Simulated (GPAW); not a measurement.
Write an ASE script for GPAW 26.7.0 that does the following.

| Quantity | Value |
| --- | --- |
| Task | single point |
| Functional | PBEsol |
| Potentials or basis | PAW data sets generated in the run's folder for this functional |
| Cutoff | 600 eV |
| Basis | pw |
| k mesh | 6 × 6 × 6 |
| Occupations | gaussian, width 0.05 eV |
| Spin | collinear spin, ferromagnetic start |
| Starting moments | [1.0, 0.0] μB |
| Hubbard terms | Ni d U = 6 eV |
| Maxiter | 150 |

NiSe:

```
CELL_PARAMETERS angstrom
3.55539 0.00000 0.00000
-1.77770 3.07906 0.00000
0.00000 0.00000 3.46989
ATOMIC_POSITIONS crystal
Ni 0.00000 0.00000 0.00000
Se 0.66667 0.33333 0.50000
```

Measurements of this composition are mostly on another form, of space group No. 194.

These files were run (other wordings do the same):

run.py

```python
from ase import Atoms
from ase.dft.bandgap import bandgap
from ase.io import write
from ase.units import GPa
from gpaw import GPAW, PW, setup_paths

setup_paths.insert(0, '.')

atoms = Atoms(['Ni', 'Se'],
              cell=[[3.55539344, 0.0, 0.0],
                    [-1.77769672, 3.07906104, 0.0],
                    [0.0, 0.0, 3.46988785]],
              scaled_positions=[[0.0, 0.0, 0.0],
                                [0.6666666667, 0.3333333333, 0.5]],
              pbc=True)
atoms.set_initial_magnetic_moments([1.0, 0.0])

calc = GPAW(mode=PW(600),
            xc='PBEsol',
            kpts={'size': (6, 6, 6), 'gamma': True},
            occupations={'name': 'methfessel-paxton', 'order': 0, 'width': 0.05},
            setups={'Ni': ':d,6.0'},
            nbands=22,
            convergence={'density': 1e-05, 'energy': 1e-05},
            maxiter=150,
            txt='gpaw.txt')
atoms.calc = calc
energy = atoms.get_potential_energy()
forces = atoms.get_forces()
stress = atoms.get_stress()
calc.write('gs.gpw')
write('result.traj', atoms)
print(f'Energy: {energy:.6f} eV')
print('Forces (eV/A):')
print(forces.round(4))
print('Stress (GPa):', (stress / GPa).round(3))
print('Moments:', calc.get_magnetic_moments().round(3))
print('Fermi level:', round(calc.get_fermi_level(), 4), 'eV')
print(f'Gap: {bandgap(calc)[0]:.4f} eV, direct: {bandgap(calc, direct=True)[0]:.4f} eV')
```

Potentials or basis: PAW data sets generated in the run's folder for this functional, pw.

Command:

```console
$ gpaw-setup -f PBEsol Ni Se
$ OMP_NUM_THREADS=1 python run.py
```

Results of the run:

| Quantity | Value |
| --- | --- |
| Pressure | -5.8 GPa |
| Band gap on the k mesh | none (metal or under the smearing width) |
| Net moment | 1.91 μB per cell |
| Site moments | Ni +1.61; Se +0.15 μB |

Caveat: the stock nickel data set gives pressures a few GPa off other programs; a cell with one magnetic atom can't hold antiferromagnetic order, which such compounds often take.

Run time: 41 s on 1 thread of Intel(R) Xeon(R) Platinum 8488C (Sapphire Rapids) (shared host), peak memory 0.18 GiB.
